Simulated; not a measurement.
Input

```yaml
crystal:
  lattice:
    - [0.0, 1.9466573441, 1.9466573441]
    - [1.9466573441, 0.0, 1.9466573441]
    - [1.9466573441, 1.9466573441, 0.0]
  atoms:
    - { symbol: Re, position: [0.0, 0.0, 0.0] }
hamiltonian:
  xc: r2scan
  pseudopotentials:
    kind: paw_fr
    paw:
      Re: "pseudopotentials/Re.paw"
basis:
  ecutwfc: 500
  fft_grid_basis: typed
kpoints:
  mp_grid: { grid: [14, 14, 14], shift: [0, 0, 0] }
magnetization:
  noncollinear: true
  spin_orbit: true
scf:
  occupations: { method: fermi_dirac, width: 0.1 }
```

Output

```
Engine: dft, x86_64-unknown-linux-gnu
Pseudopotentials: kind: paw_fr
Pseudopotential: Re, paw_fr, valence charge 15, recommended cutoff 500 eV (meta_gga) 
Functional definition: r2SCAN
  parameter k0 = 0.174
  parameter k1 = 0.065
  parameter a1 = 4.9479
  exchange = r2scan_x(k0 = k0, k1 = k1, a1 = a1)
  correlation = r2scan_c
non-collinear run that drives no moment, with spin-orbit: no starting moment large enough to seed its density (crystal.atoms[].spin), no starting occupations that ask for one, no magnetisation constraint and no magnetic field, so the semilocal B_xc is pinned to zero
Crystal: 1 atoms, lattice volume = 14.754 Å³
Basis set: ecut = 500 eV, 339 PW (Γ), exchange–correlation on 96×96×96 points (64 copies of the dense FFT grid, shifted against one another)
Bands: 24, of which v1, the nominal top of the filled ones, is band 15 counted from 1 (14 counted from 0)
Symmetry: 48 space group operations + 48 with time reversal
Magnetic group: BNS 225.117 (UNI 1619), of the structure as read, at distance tolerance 2.5e-5 Å
k-points: 104 of 2744
Projection manifold: j_resolved (fully-relativistic pseudo-atomic orbitals)
Non-local potential: Re, projectors of the file, l = 0: 3, l = 1: 4, l = 2: 4, l = 3: 2
PAW form: soft (Blöchl's): semilocal exchange-correlation on the pseudo side does not see the compensation charge
PAW frozen core: Re, regenerated for the run's functional (the file was generated under x = pbe(κ = 0.804, μ = 0.2195149727645171), c = pbe(β = 0.06672455060314922))
PAW one-centre angular grid: Re, 590 points (default); XC on 160 Gauss nodes
Initial density: superposition of atomic densities (chi_scale 0.1, normalization cell)
Initial wavefunctions: pseudopotential atomic-orbital guess
Functional: x = r2scan, c = r2scan; τ floored in thin density (d = 2e-4 eV/Å³)
iter 1 solved again at ethr=2.75e-3 eV; its pass at ethr=3.10e-3 eV (dr2=4.13e-1 eV) is discarded
SCF iter   1: F=—  HF=-10856.392977 eV  |F-HF|=—  |Δ(HF+E_count)|=         —  Δρ=5.73e-2  dr2=4.15e-1  dr2_τ=1.03e-2  dr2_m=0.00e0 (ungated)  ethr=2.75e-3  |M|=0.00e0 ∫|m|=0.00e0 μB  |m|>n=0.0e0 m-floor=0.0e0 τ_xc=0.0e0  β_m=0.30  ⟨swp⟩=1.2  Hψ=7897  notcnv=0
SCF iter   2: F=—  HF=-10856.329339 eV  |F-HF|=—  |Δ(HF+E_count)|=   6.36e-2  Δρ=3.36e-2  dr2=1.15e-1  dr2_τ=3.60e-3  dr2_m=0.00e0 (ungated)  ethr=2.75e-3  |M|=0.00e0 ∫|m|=0.00e0 μB  |m|>n=0.0e0 m-floor=0.0e0 τ_xc=0.0e0  β_m=0.46  ⟨swp⟩=2.8  Hψ=2077  notcnv=0
SCF iter   3: F=—  HF=-10856.316296 eV  |F-HF|=—  |Δ(HF+E_count)|=   1.30e-2  Δρ=9.35e-3  dr2=4.06e-3  dr2_τ=1.97e-4  dr2_m=0.00e0 (ungated)  ethr=7.64e-4  |M|=0.00e0 ∫|m|=0.00e0 μB  |m|>n=0.0e0 m-floor=0.0e0 τ_xc=0.0e0  β_m=0.65  ⟨swp⟩=2.7  Hψ=2312  notcnv=0  defer=6
SCF iter   4: F=—  HF=-10856.317613 eV  |F-HF|=—  |Δ(HF+E_count)|=   1.32e-3  Δρ=8.03e-4  dr2=5.10e-5  dr2_τ=1.89e-6  dr2_m=0.00e0 (ungated)  ethr=2.71e-5  |M|=0.00e0 ∫|m|=0.00e0 μB  |m|>n=0.0e0 m-floor=0.0e0 τ_xc=0.0e0  β_m=0.68  ⟨swp⟩=2.0  Hψ=1757  notcnv=0  defer=6
SCF iter   5: F=—  HF=-10856.317631 eV  |F-HF|=—  |Δ(HF+E_count)|=   1.78e-5  Δρ=1.93e-4  dr2=1.12e-6  dr2_τ=1.44e-7  dr2_m=0.00e0 (ungated)  ethr=3.40e-7  |M|=0.00e0 ∫|m|=0.00e0 μB  |m|>n=0.0e0 m-floor=0.0e0 τ_xc=0.0e0  β_m=0.84  ⟨swp⟩=2.2  Hψ=2003  notcnv=0  defer=6
SCF iter   6: F=-10856.317633 eV  HF=-10856.317633 eV  |F-HF|=5.17e-9  |Δ(HF+E_count)|=   2.08e-6  Δρ=2.54e-5  dr2=2.61e-8  dr2_τ=1.51e-8  dr2_m=0.00e0 (ungated)  ethr=6.67e-10  |M|=0.00e0 ∫|m|=0.00e0 μB  |m|>n=0.0e0 m-floor=0.0e0 τ_xc=0.0e0  ⟨swp⟩=3.0  Hψ=3222  notcnv=0
SCF 1 converged in 6 iterations: F = -10856.317633 eV  dr2 = 2.61e-8
SCF converged after 6 iterations
Magnetization: |M| = 0.0000 μB,  M = (+0.0000, +0.0000, +0.0000) μB
Absolute magnetization: 0.0000 μB (∫|m|)
  site 0: m = (+0.0000, +0.0000, +0.0000) μB, |m| = 0.0000 μB  (R = 1.14 Å)
Free energy (F): -10856.317633 eV
Harris-Foulkes:  -10856.317633 eV  (|F-HF|=5.17e-9)
Internal energy: -10856.289480 eV  (E = F + TS)
E sigma→0 (E₀):  -10856.303556 eV
Entropy (-TS):   -0.028153 eV (-28.153 meV/atom)
Fermi energy:    24.081794 eV
--- Per-component energies (eV) ---
  E_band       = -91.314580
  E_kinetic    = 541.626956
  E_local      = -759.266879  (includes V_loc(G=0)·N_el)
  E_nonlocal   = 43.222683
  E_hartree    = 272.958268
  E_xc         = -386.127173
  E_vxc        = -340.539924  (∫ρ·V_xc dr)
  E_paw        = -8660.508904  (= ΣΔE_a)
  E_vpaw       = -140.051040  (= ΣTr[D̂ρ^β])
  E_aug_tail   = -0.000033  (compensation charges beyond the density's cutoff)
  E_vtau       = 17.780325  (kinetic-family band-sum trace: ∫τ·v_τ [+ j·A + Jᵃ·Aᵃ] dr)
  E_ewald      = -1907.704435
  E_core_change = -0.489963  (= ΣΔE_core)
  E_smearing   = -0.028153  (= −TS)
  E_closure    = 0.000000  (closes the sum)
  Σ components = -10856.317633   (vs F -10856.317633, Δ=0.00e0)
```

Command:

```sh
dft run input.yaml --threads 1 --pin off --max-ram 3584MiB --backend cpu --events-out ev --progress --plain --runs-dir out
```

On 1 thread of Intel(R) Xeon(R) Platinum 8259CL CPU @ 2.50GHz (Skylake/Cascade Lake) (shared host) this took about 16 s of wall time and 16 s of CPU time.
